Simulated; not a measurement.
Clean, relaxed (001) surface of LaC2, space group I4/mmm (No. 139) (top face towards +c; held atoms: 1, 2, 3, 4):

```yaml
crystal:
  lattice:
    - [3.89055, 0.00000, 0.00000]
    - [0.00000, 3.89055, 0.00000]
    - [0.00000, 0.00000, 24.82465]
  atoms:
    - { symbol: C, position: [0.00000, 0.00000, 0.34240] }
    - { symbol: La, position: [0.50000, 0.50000, 0.36847] }
    - { symbol: C, position: [0.00000, 0.00000, 0.39453] }
    - { symbol: C, position: [0.50000, 0.50000, 0.47394] }
    - { symbol: La, position: [0.00000, 0.00000, 0.49924] }
    - { symbol: C, position: [0.50000, 0.50000, 0.52635] }
    - { symbol: C, position: [0.00000, 0.00000, 0.60411] }
    - { symbol: La, position: [0.50000, 0.50000, 0.62695] }
    - { symbol: C, position: [0.00000, 0.00000, 0.65597] }
```

Computed with DFT PBEsol, scalar-relativistic, plane waves, PAW. Plane waves to 420 eV, a k mesh through Γ of 8×8×1 on the computed 9-atom cell and Gaussian smearing (0.10 eV); no spin polarisation. The cell repeats along c with a dipole correction in the vacuum.

E_ads counts from the clean slab and the free adsorbate (spin-polarised where it has unpaired electrons); negative means bound.  With the adsorbate the cell is lengthened along c to keep the vacuum.

Q: N (atom) is put on the top face (one adsorbate per 15.1 Å²) at each of these sites and relaxed. Order them from strongest to weakest binding.
A. top (C) at (0.00, 0.00)
B. hollow (C-C) at (0.00, 0.50)
C. bridge (La-C) at (0.75, 0.25)

A: C (-6.66 eV), A (-6.23 eV), B (-2.68 eV).

Each end is the local minimum or symmetric point that its start leads to. On a slab this thin, differences under about 0.1 eV aren't settled.

Spin-orbit coupling is left out, which matters for the bands of heavy elements.

Half the bond energy of N2 is 5.44 eV at this level, so against ½ N2 the lowest end of the 3 starts lies at -6.66 + 5.44 = -1.22 eV: splitting N2 onto such sites is downhill at this coverage (electronic energies alone, barriers aside).

Nitrogen binds strongly from the bridge and top starts but far more weakly in the hollow, and the gap between the first two is large enough to rank them. The likely reason is covalent C-N bonding. The upright C2 units present their outer carbon to the vacuum, and electron-rich carbon with lone-pair and π* character can bond well to the open 2p shell of nitrogen. The bridge start probably gains further from letting nitrogen lean towards electropositive La, adding an ionic contribution to the C-N bond. In the hollow, nitrogen sits midway between neighbouring C2 units, too far from either for a normal C-N bond.

Against ½ N2, the top site is also downhill, whereas the hollow is uphill, so the gain from splitting N2 depends on the site. The hollow energy may be somewhat too weak, since a poorly bonded nitrogen could keep a moment that the slab calculation suppresses. Whether the strongly bound nitrogen would stay on the surface or leave with carbon as a CN species isn't tested.

Wall-clock times, where recorded: PBEsol cell relaxation (3 atoms), 17 s; PBEsol relaxation (4 runs, 9 to 10 atoms), 39 s to 2.9 min each. They ran on 4 threads of Arm Neoverse V1. Launch command: `dft run input.yaml --threads 4 --pin off --max-ram 10240MiB --backend cpu --events-out ev --progress --plain --runs-dir out`. Each time covers all that its run computed. The hosts were shared, so the times are rough. The program was a development build.
